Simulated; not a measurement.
# Gap and volume across the zincblende alloy of GaAs and AlAs

Calculated with an electronic-structure code (density functional theory, PAW, plane waves); no spin–orbit coupling unless a column names it. Quasirandom supercells of 64 atoms; x is the share of AlAs. The table shows one arrangement for each x. Volume and atoms (shape held) relaxed with PBEsol at the single k point (¼, ¼, ¼) without its symmetry partners; gaps are single points at Γ of the supercell, onto which other points of the small cell's zone fold.

A dash: not run, or no gap in that cell.

```csv
x,volume per atom (Å³),PBE gap (eV),r²SCAN gap (eV),HSE06 gap (eV),HSE06 with spin–orbit coupling gap (eV)
0.062,22.67,–,–,1.52,–
0.125,22.68,0.65,1.16,1.61,1.49
0.188,22.69,0.72,1.23,1.67,1.56
0.312,22.72,0.87,1.36,1.79,1.68
0.375,22.73,–,–,1.87,–
0.750,22.80,–,–,2.08,–
```

Estimate the HSE06 gap and the volume of a cell at x = 0.219.

A line between the neighbours at x = 0.188 and 0.312 gives 1.70 eV. A straight line through the volumes, 22.66 + 0.19·x, gives 22.70 Å³. The run gave 1.72 eV and 22.69 Å³ per atom.

r²SCAN lies 0.44 eV under HSE06 on average here.

Spin–orbit coupling lowers the gap by 0.11 eV on average.

The HSE06 gap widens in every step from Ga-rich to Al-rich, while the volume barely changes, so the widening is chemical rather than a strain effect. The conduction minimum at Γ has strong cation s character. The Ga 4s level lies deeper than Al 3s because the filled 3d shell screens the nuclear charge poorly, and replacing Ga with Al therefore pushes this band edge up. The same contraction makes Ga about as large as Al, hence the near-constant volume.

The gap rises much more slowly between x = 0.375 and 0.750 than before. This suggests that the lowest conduction state changes from Γ-like to X-like, as is known for this alloy; X folds onto Γ here, so a gap at Γ of the supercell need not be direct. Spin–orbit coupling lowers the gap by a nearly constant amount because it mainly splits the As p states at the valence band top, which both compounds share. With no composition between 0.375 and 0.750, the crossover can't be located.

Run times: 30 of the runs behind this (inputs of 64 atoms) needed 3 s to 14 min of wall time each (median 8.6 s), on one NVIDIA GB300 or H100 GPU, with 8 to 32 threads of AMD EPYC 7R13 or Arm Neoverse V2. Of these: PBE single point (4 runs), 3 to 3.4 s each on one NVIDIA GB300 or H100 GPU, with 10 to 32 threads; r2SCAN single point (5 runs), 5.2 to 5.8 s each on one NVIDIA GB300 or H100 GPU, with 8 to 32 threads; HSE06 single point (8 runs), 29 to 54 s each on one NVIDIA GB300 or H100 GPU, with 8 to 32 threads. This isn't a like-for-like benchmark. The hosts were shared with other jobs. The program was a development build.
